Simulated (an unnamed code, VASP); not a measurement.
# ZnSe (ZnSe(110), zinc blende) in two plane-wave programs, part 2 of 3

Aim: how closely do two programs agree when they are given the same cell, functional and k mesh? Of the first pair: The structure shown is the start of the unnamed-code relaxation below; VASP solves that cell, so the two are compared at the walk's first step.

VASP 6.6.1 and the unnamed code.

So far: The starting structure; the unnamed code: relaxation, PBE.

**3. VASP: single point, PBE, start cell, pair 1**

Level of this step: PBE; plane waves and PAW (Se, Zn) (VASP).

The same cell, functional, mesh and smearing now go to VASP, with its own data sets.

Lines of VASP's logs that name or quote its potential files are left out.

INCAR reads:

```
SYSTEM = ZnSe
PREC = Accurate
ENCUT = 400
EDIFF = 1E-06
NELM = 120
ISMEAR = -1
SIGMA = 0.01
LREAL = .FALSE.
ALGO = Normal
GGA = PE
NBANDS = 122
LORBIT = 11
LWAVE = .FALSE.
LCHARG = .FALSE.
ISIF = 2
LDIPOL = .TRUE.
IDIPOL = 3
DIPOL = 0.5 0.5 0.5
LVHAR = .TRUE.
LASPH = .TRUE.
GGA_COMPAT = .FALSE.
EFERMI = MIDGAP
NELMDL = -8
KPAR = 4
```

POSCAR reads:

```
ZnSe
1.0
    4.0078812358      0.0000000000      0.0000000000
    0.0000000000      5.6680000000      0.0000000000
    0.0000000000      0.0000000000     36.0394061788
Se Zn
11 11
Direct
    0.5000000953      0.5000000000      0.2219792402
    0.0000000953      0.0000000000      0.2775833889
    0.5000000953      0.5000000000      0.3331875376
    0.0000000953      0.0000000000      0.3887917002
    0.5000000953      0.5000000000      0.4443958350
    0.0000000953      0.0000000000      0.4999999976
    0.5000000953      0.5000000000      0.5556041601
    0.0000000953      0.0000000000      0.6112082950
    0.5000000953      0.5000000000      0.6668124575
    0.0000000953      0.0000000000      0.7224166062
    0.5000000953      0.5000000000      0.7780207549
    0.0000000953      0.7500000000      0.2219792402
    0.5000000953      0.2500000000      0.2775833889
    0.0000000953      0.7500000000      0.3331875376
    0.5000000953      0.2500000000      0.3887917002
    0.0000000953      0.7500000000      0.4443958350
    0.5000000953      0.2500000000      0.4999999976
    0.0000000953      0.7500000000      0.5556041601
    0.5000000953      0.2500000000      0.6112082950
    0.0000000953      0.7500000000      0.6668124575
    0.5000000953      0.2500000000      0.7224166062
    0.0000000953      0.7500000000      0.7780207549
```

KPOINTS reads:

```
Automatic mesh
0
Gamma
8 6 1
0 0 0
```

PAW data sets: Se and Zn (PBE family, release 64).

Started as:

```console
> mpirun -np 4 vasp_std
```

Numbers of over 12 decimals in the logs are rounded to 6 here.

What it wrote:

```text
[banner, memory and clock lines left out]
running    4 mpi-ranks, on    1 nodes
 distrk:  each k-point on    1 cores,    4 groups
 distr:  one band on    1 cores,    1 groups

 POSCAR found type information on POSCAR SeZn
 POSCAR found :  2 types and      22 ions
|                                                                             |
|               ----> ADVICE to this user running VASP <----                  |
|                                                                             |
|     You have a (more or less) 'large supercell' and for larger cells it     |
|     might be more efficient to use real-space projection operators.         |
|     Therefore, try LREAL= Auto in the INCAR file.                           |
|     Mind: For very accurate calculation, you might also keep the            |
|     reciprocal projection scheme (i.e. LREAL=.FALSE.).                      |
|                                                                             |

 LDA part: xc-table for (Slater+PW92), standard interpolation
 POSCAR, INCAR and KPOINTS ok, starting setup
 FFT: planning ... GRIDC
 FFT: planning ... GRID_SOFT
 FFT: planning ... GRID
 WAVECAR not read
 entering main loop
       N       E                     dE             d eps       ncg     rms          rms(c)
DAV:   1     0.141533987055E+04    0.14153E+04   -0.74074E+04  4992   0.134E+03
DAV:   2     0.139505744334E+03   -0.12758E+04   -0.12173E+04  5256   0.336E+02
DAV:   3    -0.568508307124E+02   -0.19636E+03   -0.19402E+03  5424   0.140E+02
DAV:   4    -0.680080408199E+02   -0.11157E+02   -0.11087E+02  5584   0.306E+01
DAV:   5    -0.682692342353E+02   -0.26119E+00   -0.26083E+00  5680   0.418E+00
DAV:   6    -0.682763675488E+02   -0.71333E-02   -0.71306E-02  5592   0.689E-01
DAV:   7    -0.682766208233E+02   -0.25327E-03   -0.25323E-03  5664   0.124E-01
DAV:   8    -0.682766306302E+02   -0.98068E-05   -0.98055E-05  5592   0.244E-02    0.156E+01
DAV:   9    -0.644851732195E+02    0.37915E+01   -0.82706E+00  6908   0.348E+01    0.119E+01
DAV:  10    -0.644514611735E+02    0.33712E-01   -0.77051E+00  5424   0.736E+00    0.383E+00
DAV:  11    -0.643980962208E+02    0.53365E-01   -0.46455E-01  5704   0.744E+00    0.119E+00
DAV:  12    -0.643946045363E+02    0.34917E-02   -0.11712E-01  6000   0.391E+00    0.456E-01
DAV:  13    -0.643958027575E+02   -0.11982E-02   -0.17905E-02  5464   0.143E+00    0.237E-01
DAV:  14    -0.643973911234E+02   -0.15884E-02   -0.55023E-03  5392   0.366E-01    0.123E-01
[...]
DAV:  23    -0.643986870522E+02   -0.15506E-04   -0.10498E-06  3632   0.330E-03    0.102E-03
DAV:  24    -0.643986945816E+02   -0.75294E-05   -0.77595E-07  3608   0.617E-03    0.699E-04
DAV:  25    -0.643986970985E+02   -0.25170E-05   -0.17866E-07  3632   0.272E-03    0.417E-04
DAV:  26    -0.643987012139E+02   -0.41154E-05   -0.14115E-07  3508   0.134E-03    0.362E-04
DAV:  27    -0.643987052638E+02   -0.40499E-05   -0.70752E-08  3448   0.135E-03    0.256E-04
DAV:  28    -0.643987079536E+02   -0.26898E-05   -0.40357E-08  3428   0.116E-03    0.147E-04
DAV:  29    -0.643987092200E+02   -0.12664E-05   -0.14907E-08  3376   0.346E-04    0.145E-04
DAV:  30    -0.643987101852E+02   -0.96518E-06   -0.15017E-08  3360   0.822E-04
   1 F= -.64398710E+02 E0= -.64398710E+02  d E =0.000000E+00
```

Parts of OUTCAR (step 3):

```text
ion  position               nearest neighbor table
   1  0.500  0.500  0.222-  13 2.45  12 2.45  12 2.45
   2  0.000  0.000  0.278-  12 2.45  14 2.45  13 2.45  13 2.45
   3  0.500  0.500  0.333-  13 2.45  14 2.45  14 2.45  15 2.45
   4  0.000  0.000  0.389-  16 2.45  15 2.45  15 2.45  14 2.45
   5  0.500  0.500  0.444-  15 2.45  16 2.45  16 2.45  17 2.45
   6  0.000  0.000  0.500-  17 2.45  17 2.45  18 2.45  16 2.45
   7  0.500  0.500  0.556-  19 2.45  18 2.45  18 2.45  17 2.45
   8  0.000  0.000  0.611-  18 2.45  19 2.45  19 2.45  20 2.45
   9  0.500  0.500  0.667-  21 2.45  20 2.45  20 2.45  19 2.45
  10  0.000  0.000  0.722-  20 2.45  22 2.45  21 2.45  21 2.45
  11  0.500  0.500  0.778-  21 2.45  22 2.45  22 2.45
  12  0.000  0.750  0.222-   2 2.45   1 2.45   1 2.45
  13  0.500  0.250  0.278-   1 2.45   3 2.45   2 2.45   2 2.45
  14  0.000  0.750  0.333-   2 2.45   3 2.45   3 2.45   4 2.45
  15  0.500  0.250  0.389-   5 2.45   4 2.45   4 2.45   3 2.45
  16  0.000  0.750  0.444-   4 2.45   5 2.45   5 2.45   6 2.45
  17  0.500  0.250  0.500-   6 2.45   6 2.45   7 2.45   5 2.45
  18  0.000  0.750  0.556-   8 2.45   7 2.45   7 2.45   6 2.45
  19  0.500  0.250  0.611-   7 2.45   8 2.45   8 2.45   9 2.45
  20  0.000  0.750  0.667-  10 2.45   9 2.45   9 2.45   8 2.45
  21  0.500  0.250  0.722-   9 2.45  11 2.45  10 2.45  10 2.45
  22  0.000  0.750  0.778-  10 2.45  11 2.45  11 2.45

  LATTYP: Found a simple orthorhombic cell.
 ALAT       =     4.0078812358
 B/A-ratio  =     1.4142135624
 C/A-ratio  =     8.9921342621

 Subroutine GETGRP returns: Found  4 space group operations
 (whereof  4 operations were pure point group operations)

The static configuration has the point symmetry C_2v.

 Found     20 irreducible k-points:

   k-points           NKPTS =     20   k-points in BZ     NKDIM =     20   number of bands    NBANDS=    122

   dimension x,y,z NGX =    28 NGY =   40 NGZ =  240
   dimension x,y,z NGXF=    56 NGYF=   80 NGZF=  480

   ENCUT  =  400.0 eV  29.40 Ry    5.42 a.u.   6.54  9.24 58.77*2*pi/ulx,y,z

   NELECT =     198.0000    total number of electrons

 k-points in reciprocal lattice and weights: Automatic mesh
   0.00000000  0.00000000  0.00000000       0.021
   0.12500000  0.00000000  0.00000000       0.042
   0.25000000  0.00000000  0.00000000       0.042
   0.37500000  0.00000000  0.00000000       0.042
   0.50000000  0.00000000  0.00000000       0.021
   0.00000000  0.16666667  0.00000000       0.042
   0.12500000  0.16666667  0.00000000       0.083
   0.25000000  0.16666667  0.00000000       0.083
   0.37500000  0.16666667  0.00000000       0.083
[...]
0.37500000  0.50000000  0.00000000       0.042
   0.50000000  0.50000000  0.00000000       0.021

 dipolmoment           0.000000      0.000000      0.000011 electrons x Angstroem

 average (electrostatic) potential at core
       1 -58.0975       2 -58.7161       3 -58.5847       4 -58.6621       5 -58.6372
       6 -58.6532       7 -58.6372       8 -58.6620       9 -58.5847      10 -58.7161
      11 -58.0974      12 -39.8658      13 -39.6825      14 -39.7894      15 -39.7449
      16 -39.7685      17 -39.7593      18 -39.7685      19 -39.7448      20 -39.7894
      21 -39.6825      22 -39.8657

 E-fermi :  -0.4661

 k-point     1 :       0.0000    0.0000    0.0000
  band No.  band energies     occupation
    ...
     95      -1.1628      2.00000
     96      -1.0997      2.00000
     97      -1.0990      2.00000
     98      -1.0622      2.00000
     99      -1.0425      2.00000
    100       0.1102      0.00000
    101       0.4510      0.00000
    102       1.2132      0.00000
    103       1.9051      0.00000
    104       2.0864      0.00000
    ...

 k-point     2 :       0.1250    0.0000    0.0000
  band No.  band energies     occupation
    ...
     95      -1.6227      2.00000
     96      -1.4870      2.00000
     97      -1.4268      2.00000
     98      -1.2321      2.00000
     99      -1.1617      2.00000
    100       0.6785      0.00000
    101       0.8187      0.00000
    102       1.6566      0.00000
    103       2.3027      0.00000
    104       2.4875      0.00000
    ...

 k-point     3 :       0.2500    0.0000    0.0000
  band No.  band energies     occupation
    ...
     95      -2.0833      2.00000
     96      -1.9701      2.00000
     97      -1.7232      2.00000
     98      -1.4324      2.00000
     99      -1.2943      2.00000
    100       1.1125      0.00000
    101       1.1551      0.00000
    102       2.3617      0.00000
    103       2.7816      0.00000
    104       2.8238      0.00000
    ...

  Total        3.8152351      3.6240822      5.3423212      0.0000000      0.0000000      0.0000000
  in kB        7.4663711      7.0922871     10.4548611      0.0000000      0.0000000      0.0000000
  external PRESSURE =       8.3378398 kB  Pullay stress =       0.0000000 kB

  energy-cutoff  :      400.00
  volume of cell :      818.70
      direct lattice vectors                 reciprocal lattice vectors
     4.007881236  0.000000000  0.000000000     0.249508391  0.000000000  0.000000000
     0.000000000  5.668000000  0.000000000     0.000000000  0.176429076  0.000000000
     0.000000000  0.000000000 36.039406179     0.000000000  0.000000000  0.027747405

 POSITION                                       TOTAL-FORCE (eV/Angst)
 -----------------------------------------------------------------------------------
      2.00394      2.83400      8.00000         0.000000      0.445386     -1.028101
      0.00000      0.00000     10.00394        -0.000000      0.384385     -0.345043
      2.00394      2.83400     12.00788        -0.000000      0.022051      0.113123
      0.00000      0.00000     14.01182         0.000000      0.016186     -0.040572
      2.00394      2.83400     16.01576         0.000000     -0.002895      0.015945
      0.00000      0.00000     18.01970         0.000000      0.003416     -0.000000
      2.00394      2.83400     20.02364         0.000000     -0.002895     -0.015945
      0.00000      0.00000     22.02758         0.000000      0.016186      0.040572
      2.00394      2.83400     24.03153        -0.000000      0.022051     -0.113123
      0.00000      0.00000     26.03547        -0.000000      0.384385      0.345043
      2.00394      2.83400     28.03941         0.000000      0.445386      1.028101
      0.00000      4.25100      8.00000         0.000000     -0.974912      0.920090
      2.00394      1.41700     10.00394        -0.000000      0.220122      0.000114
      0.00000      4.25100     12.00788        -0.000000     -0.143545      0.057065
      2.00394      1.41700     14.01182         0.000000      0.046386     -0.020883
      0.00000      4.25100     16.01576         0.000000     -0.022450      0.006352
      2.00394      1.41700     18.01970         0.000000      0.015156     -0.000000
      0.00000      4.25100     20.02364         0.000000     -0.022450     -0.006352
      2.00394      1.41700     22.02758         0.000000      0.046386      0.020883
      0.00000      4.25100     24.03153        -0.000000     -0.143545     -0.057065
      2.00394      1.41700     26.03547        -0.000000      0.220122     -0.000114
      0.00000      4.25100     28.03941         0.000000     -0.974912     -0.920090
 -----------------------------------------------------------------------------------
    total drift:                               -0.002162     -0.001039      0.001265

  FREE ENERGIE OF THE ION-ELECTRON SYSTEM (eV)
  ---------------------------------------------------
  free  energy   TOTEN  =       -64.3987101852 eV

  energy  without entropy=      -64.3987101852  energy(sigma->0) =      -64.39871019

 vacuum level on the upper side and lower side of the slab         4.157         4.157

 total charge
# of ion       s       p       d       tot
------------------------------------------
    1        1.447   2.374   0.022   3.842
    2        1.441   2.416   0.031   3.887
    3        1.438   2.428   0.030   3.896
    4        1.437   2.427   0.030   3.894
    5        1.437   2.429   0.030   3.896
    6        1.437   2.428   0.030   3.895
    7        1.437   2.429   0.030   3.896
    8        1.437   2.427   0.030   3.894
    9        1.438   2.428   0.030   3.896
   10        1.441   2.416   0.031   3.887
   11        1.447   2.374   0.022   3.842
   12        0.556   0.344   9.779  10.679
   13        0.535   0.444   9.783  10.762
   14        0.534   0.445   9.784  10.763
   15        0.535   0.447   9.784  10.766
   16        0.534   0.447   9.784  10.765
   17        0.534   0.447   9.784  10.766
   18        0.534   0.447   9.784  10.765
   19        0.535   0.447   9.784  10.766
   20        0.534   0.445   9.784  10.763
   21        0.535   0.444   9.783  10.762
   22        0.556   0.344   9.779  10.679
--------------------------------------------------
tot         21.757  31.275 107.929 160.961

[... 3 further parts left out ...]
```

**4. Differences**

Known differences besides the potentials themselves: the data sets hold 308 valence electrons in the unnamed code (on its default PAW (the set named soft_2) files) and 198 in VASP; the cutoff is 420 eV in the unnamed code and 400 eV in VASP. Total energies have different zeros and are not compared.

Forces on 7 of the 22 atoms, those with the largest forces and the largest differences (eV/Å; atoms numbered as in POSCAR):

```csv
atom,"unnamed code x, y, z","VASP x, y, z"
Se1,"0.000, 0.451, -1.009","0.000, 0.445, -1.028"
Se2,"0.000, 0.382, -0.342","0.000, 0.384, -0.345"
Se10,"0.000, 0.382, 0.342","0.000, 0.384, 0.345"
Se11,"0.000, 0.451, 1.009","0.000, 0.445, 1.028"
Zn12,"0.000, -0.978, 0.932","0.000, -0.975, 0.920"
Zn21,"0.000, 0.220, 0.003","0.000, 0.220, 0.000"
Zn22,"0.000, -0.978, -0.932","0.000, -0.975, -0.920"
```

The forces differ by 4.2 meV/Å r.m.s., which is 1.3 % of the r.m.s. force of 0.321 eV/Å (both taken over all components). Where the cell holds vacuum, a pressure given here is an average over it and none of the material.

**5. The unnamed code: relaxation, PBE**

This run makes the geometry at which the two programs are then compared.

The structure compared here is the end of the unnamed-code relaxation.

This is the run of step 2 again, met here at its other cell.

(Part 2 of 3 ends here.)

[Lines on the potential files, build, host, timing and source positions are cut from VASP's logs without a mark.]

[Logs are printed without paths, hosts, clocks, repeated set-up lines and the standing remarks that a program may print on its own settings, such as how far it seeks lower states.]

[Hosts, paths, dates, database ids (printed as entryN), source tags and the programs' standing remarks are cut or masked in the printed files.]

[VASP runs that did not converge can be left out without a line of their own.]
